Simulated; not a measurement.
The calculation used DFT PBE, scalar-relativistic, plane waves, PAW. Cutoff 420 eV, Γ-centred meshes of about 0.25 Å⁻¹ or finer for metals and 0.3 Å⁻¹ for insulators (2π included), Gaussian smearing. No spin polarisation.

These are static total energies at zero pressure.

Two relaxed structures of NaAl2O3:

A.

Space group C2/m (No. 12). a = 5.769 Å, b = 8.907 Å, c = 3.313 Å, α = 90.00°, β = 100.73°, γ = 90.00°
```json
{"atom": "Na", "site": "2a", "symmetry": "2/m", "x": "0.0000", "y": "0.0000", "z": "0.0000"}
{"atom": "Al", "site": "4g", "symmetry": "2", "x": "0.5000", "y": "0.1420", "z": "0.0000"}
{"atom": "O", "site": "4e", "symmetry": "-1", "x": "0.2500", "y": "0.7500", "z": "0.0000"}
{"atom": "O", "site": "2d", "symmetry": "2/m", "x": "0.5000", "y": "0.0000", "z": "0.5000"}
```

B.

Space group Fmmm (No. 69). a = 5.926 Å, b = 7.784 Å, c = 10.205 Å, α = 90.00°, β = 90.00°, γ = 90.00°
| atom | site | symmetry | x | y | z |
| --- | --- | --- | --- | --- | --- |
| Na | 4b | mmm | 0.5000 | 0.0000 | 0.0000 |
| Al | 8i | mm2 | 0.5000 | 0.0000 | 0.3326 |
| O | 8d | .2/m. | 0.7500 | 0.0000 | 0.2500 |
| O | 4a | mmm | 0.0000 | 0.0000 | 0.0000 |

Problem. Which is lower in energy, and by how much?

Solution. B is lower, by 20 meV/atom. A has space group C2/m (No. 12), 13.9 Å³/atom and no gap on its mesh; B has space group Fmmm (No. 69), 19.6 Å³/atom and no gap. Counting O atoms around Al and Na (those within 1.25 times the shortest such distance or 1.15 times the sum of covalent radii, 1.27 where that leaves under three; a plus sign parts nearer from farther groups; the shortest distance is added where it exceeds 1.18 times the sum of covalent radii), A has Na 4+2, Al 2+2 and B has Na 6 from 3.0 Å, Al 3. In A, Na is surrounded by 4 O at 2.65 Å, 2 O at 3.05 Å and 6 Al at 3.15–3.19 Å; Al is surrounded by 2 O at 1.73 Å, 2 O at 2.08 Å, 1 Al at 2.53 Å and 3 Na at 3.15–3.19 Å; around O on a site of symmetry -1 lie 2 Al at 1.73 Å and 2 Na at 2.65 Å; 1 more site not described. In B, Na has 6 O at 2.95–2.96 Å; Al is surrounded by 3 O at 1.70–1.71 Å; O on a site of symmetry 2/m is surrounded by 2 Al at 1.70 Å, 2 Na at 2.95 Å and 4 O at 2.95–2.96 Å; 1 more site not described. Both come from trial cells of a structure search, whose lowest cell (Cm, 15.3 Å³/atom) lies 94 meV/atom below the lower of the two.

The k mesh leaves some 4 meV/atom of noise in the energy of each metallic cell. No dispersion correction is applied, so the spacing and binding between layers, chains or molecules are poorly described (Fmmm), and this can change margins and order among such cells. In C2/m, Fmmm an odd number of electrons in the primitive cell allows no gap without spin; a larger cell or a magnetic state could open one. Trial moments fell under 0.15 μB along the way in C2/m and Fmmm; another start might hold them. Cells relaxed within their symmetry can be saddle points. Some structure types and database cells were kept out of the candidates from the start, so a known form may be missing.

Wall-clock times with 6 atoms in the input, where recorded: PBE single point (4 runs), 21 to 28 s each; PBE cell relaxation (3 runs), 2.2 to 9.1 min each. They ran on one thread of Arm Neoverse N1. Launch command: `dft run input.yaml --threads 1 --pin off --max-ram 2560MiB --backend cpu --events-out ev --progress --plain --runs-dir out`. This isn't a like-for-like benchmark. The hosts were shared, and the program was a development build.
